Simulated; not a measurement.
input.yaml

```yaml
crystal:
  lattice:
    - [2.5105189831, 0.0, 0.0]
    - [-1.2552594916, 2.174173216, 0.0]
    - [0.0, 0.0, 8.1808780318]
  atoms:
    - { symbol: Co, position: [0.0, 0.0, 1.0] }
    - { symbol: Co, position: [0.0, 0.0, 0.5] }
    - { symbol: Co, position: [0.3333333333, 0.6666666667, 0.25] }
    - { symbol: Co, position: [0.6666666667, 0.3333333333, 0.75] }
hamiltonian:
  xc: r2scan
  pseudopotentials:
    kind: paw
    paw:
      Co: "pseudopotentials/Co.paw"
basis:
  ecutwfc: 500
  fft_grid_basis: typed
kpoints:
  mp_grid: { grid: [17, 17, 5], shift: [0, 0, 0] }
magnetization:
  spin_polarized: false
scf:
  occupations: { method: fermi_dirac, width: 0.1 }
  lower_state_search: "off"
output:
  stress: true
```

Output

```
Engine: dft, x86_64-unknown-linux-gnu
Pseudopotentials: kind: paw
Pseudopotential: Co, paw, valence charge 17, recommended cutoff 500 eV (meta_gga) 
Functional definition: r2SCAN
  parameter k0 = 0.174
  parameter k1 = 0.065
  parameter a1 = 4.9479
  exchange = r2scan_x(k0 = k0, k1 = k1, a1 = a1)
  correlation = r2scan_c
Crystal: 4 atoms, lattice volume = 44.654 Å³
Basis set: ecut = 500 eV, 1151 PW (Γ), exchange–correlation on 80×80×240 points (64 copies of the dense FFT grid, shifted against one another)
Bands: 41, of which v1, the nominal top of the filled ones, is band 34 counted from 1 (33 counted from 0)
Symmetry: 24 space group operations
Space group: P63/mmc (ITA 194), of the structure as read, at distance tolerance 3.5e-5 Å
k-points: 99 of 1445
Non-local potential: Co, projectors of the file, l = 0: 3, l = 1: 2, l = 2: 3, l = 3: 1
PAW form: soft (Blöchl's): semilocal exchange-correlation on the pseudo side does not see the compensation charge
PAW frozen core: Co, regenerated for the run's functional (the file was generated under x = pbe(κ = 0.804, μ = 0.2195149727645171), c = pbe(β = 0.06672455060314922))
PAW one-centre angular grid: Co, 590 points (default); XC on 160 Gauss nodes
Initial density: superposition of atomic densities (neutral atoms: chi_scale 0, normalization atom), corrected by the library's trained network
Initial wavefunctions: pseudopotential atomic-orbital guess
Functional: x = r2scan, c = r2scan; τ floored in thin density (d = 2e-4 eV/Å³)
SCF iter   1: F=-20523.875378 eV  HF=-20523.731125 eV  |F-HF|=1.44e-1  |Δ(HF+E_count)|=         —  Δρ=1.19e-2  dr2=2.70e-2  dr2_τ=9.45e-2  ethr=1.77e-3  ⟨swp⟩=5.6  Hψ=12748  notcnv=0  defer=8
SCF iter   2: F=-20523.549548 eV  HF=-20523.904615 eV  |F-HF|=3.55e-1  |Δ(HF+E_count)|=   1.73e-1  Δρ=3.26e-2  dr2=3.97e-1  dr2_τ=3.74e-3  ethr=3.98e-5  ⟨swp⟩=2.0  Hψ=9096  notcnv=0  defer=12
SCF iter   3: F=-20522.545955 eV  HF=-20523.932770 eV  |F-HF|=1.39e0  |Δ(HF+E_count)|=   2.82e-2  Δρ=6.13e-2  dr2=1.51e0  dr2_τ=1.14e-2  ethr=3.98e-5  ⟨swp⟩=2.0  Hψ=8294  notcnv=0  defer=12  recentre
SCF iter   4: F=-20523.890581 eV  HF=-20523.893694 eV  |F-HF|=3.11e-3  |Δ(HF+E_count)|=   3.91e-2  Δρ=7.49e-3  dr2=1.02e-2  dr2_τ=1.40e-3  ethr=3.98e-5  ⟨swp⟩=2.0  Hψ=6762  notcnv=0  defer=12
SCF iter   5: F=-20523.892548 eV  HF=-20523.893962 eV  |F-HF|=1.41e-3  |Δ(HF+E_count)|=   2.68e-4  Δρ=3.38e-3  dr2=1.42e-3  dr2_τ=1.21e-4  ethr=1.50e-5  ⟨swp⟩=2.0  Hψ=6327  notcnv=0  defer=12
SCF iter   6: F=-20523.893355 eV  HF=-20523.893987 eV  |F-HF|=6.32e-4  |Δ(HF+E_count)|=   2.48e-5  Δρ=2.89e-3  dr2=1.56e-3  dr2_τ=4.38e-5  ethr=2.09e-6  ⟨swp⟩=2.0  Hψ=6320  notcnv=0  defer=12
SCF iter   7: F=-20523.894109 eV  HF=-20523.894102 eV  |F-HF|=7.57e-6  |Δ(HF+E_count)|=   1.15e-4  Δρ=5.90e-4  dr2=3.29e-5  dr2_τ=3.28e-6  ethr=2.09e-6  ⟨swp⟩=2.0  Hψ=6120  notcnv=0  defer=12
SCF iter   8: F=-20523.894141 eV  HF=-20523.894141 eV  |F-HF|=3.98e-7  |Δ(HF+E_count)|=   3.95e-5  Δρ=2.55e-4  dr2=6.38e-6  dr2_τ=4.97e-7  ethr=4.85e-8  ⟨swp⟩=2.0  Hψ=7474  notcnv=0  defer=12
SCF iter   9: F=-20523.894138 eV  HF=-20523.894145 eV  |F-HF|=6.41e-6  |Δ(HF+E_count)|=   3.41e-6  Δρ=1.72e-4  dr2=8.09e-6  dr2_τ=5.72e-8  ethr=9.38e-9  ⟨swp⟩=2.0  Hψ=7492  notcnv=0  defer=12
SCF iter  10: F=-20523.894143 eV  HF=-20523.894144 eV  |F-HF|=3.55e-7  |Δ(HF+E_count)|=   9.32e-7  Δρ=4.50e-5  dr2=5.45e-7  dr2_τ=2.32e-8  ethr=9.38e-9  ⟨swp⟩=2.2  Hψ=5526  notcnv=0  defer=12
SCF iter  11: F=-20523.894144 eV  HF=-20523.894144 eV  |F-HF|=2.24e-8  |Δ(HF+E_count)|=   5.81e-8  Δρ=1.05e-5  dr2=3.17e-8  dr2_τ=4.95e-10  ethr=1.47e-10  ⟨swp⟩=3.1  Hψ=16817  notcnv=0
SCF 1 converged in 11 iterations: F = -20523.894144 eV  dr2 = 3.17e-8
SCF converged after 11 iterations
Free energy (F): -20523.894144 eV
Harris-Foulkes:  -20523.894144 eV  (|F-HF|=2.24e-8)
Internal energy: -20523.559155 eV  (E = F + TS)
E sigma→0 (E₀):  -20523.726649 eV
Entropy (-TS):   -0.334989 eV (-83.747 meV/atom)
Fermi energy:    17.705204 eV
--- Per-component energies (eV) ---
  E_band       = -1111.457420
  E_kinetic    = 1815.225668
  E_local      = -11502.554685  (includes V_loc(G=0)·N_el)
  E_nonlocal   = 1822.150351
  E_hartree    = 4818.775786
  E_xc         = -628.702076
  E_vxc        = -916.910448  (∫ρ·V_xc dr)
  E_paw        = -6091.434771  (= ΣΔE_a)
  E_vpaw       = -2025.554814  (= ΣTr[D̂ρ^β])
  E_aug_tail   = 0.000152  (compensation charges beyond the density's cutoff)
  E_vtau       = 58.619081  (kinetic-family band-sum trace: ∫τ·v_τ [+ j·A + Jᵃ·Aᵃ] dr)
  E_ewald      = -10755.838755
  E_core_change = -1.180825  (= ΣΔE_core)
  E_smearing   = -0.334989  (= −TS)
  E_closure    = 0.000000  (closes the sum)
  Σ components = -20523.894144   (vs F -20523.894144, Δ=0.00e0)
--- Stress (GPa, compression-positive) ---
      -24.479408      -0.000000       0.000000
       -0.000000     -24.479408       0.000000
        0.000000       0.000000     -24.589322
  P = ⅓ Tr σ = -24.5160 GPa (-245.160 kbar)
```

Command:

```sh
dft run input.yaml --threads 1 --pin off --max-ram 3584MiB --backend cpu --events-out ev --progress --plain --runs-dir out
```

On 1 thread of Intel(R) Xeon(R) Platinum 8259CL CPU @ 2.50GHz (Skylake/Cascade Lake) (shared host) this took about 34 s of wall time and 34 s of CPU time.
